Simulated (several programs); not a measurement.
# CdClBr (Janus 2H monolayer) from semi-empirical methods to plane-wave DFT

CdClBr (Janus 2H monolayer), relaxed with r2SCAN in the unnamed code, was computed with several methods. The sheet's in-plane cell has a = 3.784 Å, b = 3.784 Å (γ = 120.0°), and its outermost atoms lie 3.34 Å apart along the normal. Cd has 3 Cl at 2.69 Å and 3 Br at 2.81 Å; Cl has 3 Cd at 2.69 Å; Br has 3 Cd at 2.81 Å. The structure was generated, not taken from experiment, and needn't be the ground state; spin polarisation is off.

```
Cd Cl Br
1.0
     3.78397    0.00000    0.00000
    -1.89199    3.27702    0.00000
     0.00000    0.00000   30.23949
Cd Cl Br
1 1 1
Direct
  0.33333 0.66667 0.29965
  0.66667 0.33333 0.35183
  0.66667 0.33333 0.24139
```
Periodic in the plane only; c spans the vacuum.

Gaps and times are for a single point on this cell. Times are rough, from shared hosts (Arm Neoverse N1; Arm Neoverse V2), and each method has its own mesh and cell size. PM6 (MOPAC), PM7 (MOPAC), GFN1-xTB (tblite), GFN2-xTB (tblite) treat a cluster of cells at its zone centre, which samples few k points: where these miss a band edge, the gap comes out too large for that reason alone. Gaps from k meshes are read at a limited set of points (mesh, symmetry points, PBE's band edges), so each method's own least gap may be somewhat smaller. xTB and the PM methods were fitted mostly to molecules, and can miss a solid's gap by electronvolts. Minimal bases can be far off for gaps. Times of the plane-wave rungs are withheld (a dash), since they come from other jobs, hosts and meshes; the meshes of hybrids and Hartree-Fock don't converge their gaps to the digits shown. GLLB-SC's gap includes the derivative discontinuity. d marks a direct gap, i an indirect one (no mark: not told apart).

| method | kind | gap (eV) | atoms computed | processor time |
| --- | --- | --- | --- | --- |
| PM6 (MOPAC) | semi-empirical | 4.20 | cluster | – |
| PM7 (MOPAC) | semi-empirical | 7.12 | cluster | – |
| GFN1-xTB (tblite) | tight binding | 2.97 | cluster | – |
| GFN2-xTB (tblite) | tight binding | 4.87 | cluster | – |
| light PBE (260 eV, its own mesh) | light plane-wave | 2.58 d | 3 | 4.4 s |
| PBE/single zeta (GPAW) | small basis | 2.53 d | 3 | – |
| PBE | semilocal | 2.56 d | 3 | – |
| LDA | semilocal | 2.34 d | 3 | – |
| r2SCAN | semilocal | 3.06 d | 3 | – |
| GLLB-SC (GPAW) | model potential | 4.40 | 3 | – |
| PBE+SOC | semilocal | 2.39 d | 3 | – |
| LC-ωPBE | hybrid | 8.75 d | 3 | – |
| Hartree-Fock | exact exchange | 10.28 d | 3 | – |
| HSE06 | hybrid | 3.68 d | 3 | – |
| PBE0 | hybrid | 4.38 d | 3 | – |

Against HSE06 (3.68 eV) the nearest gap at the points sampled is that of PM6 (MOPAC) (+0.52 eV) and the farthest that of Hartree-Fock (+6.60 eV). HSE06 is only a yardstick of convenience, and nearness to it can be luck.

Only the rows marked +SOC include spin-orbit coupling.
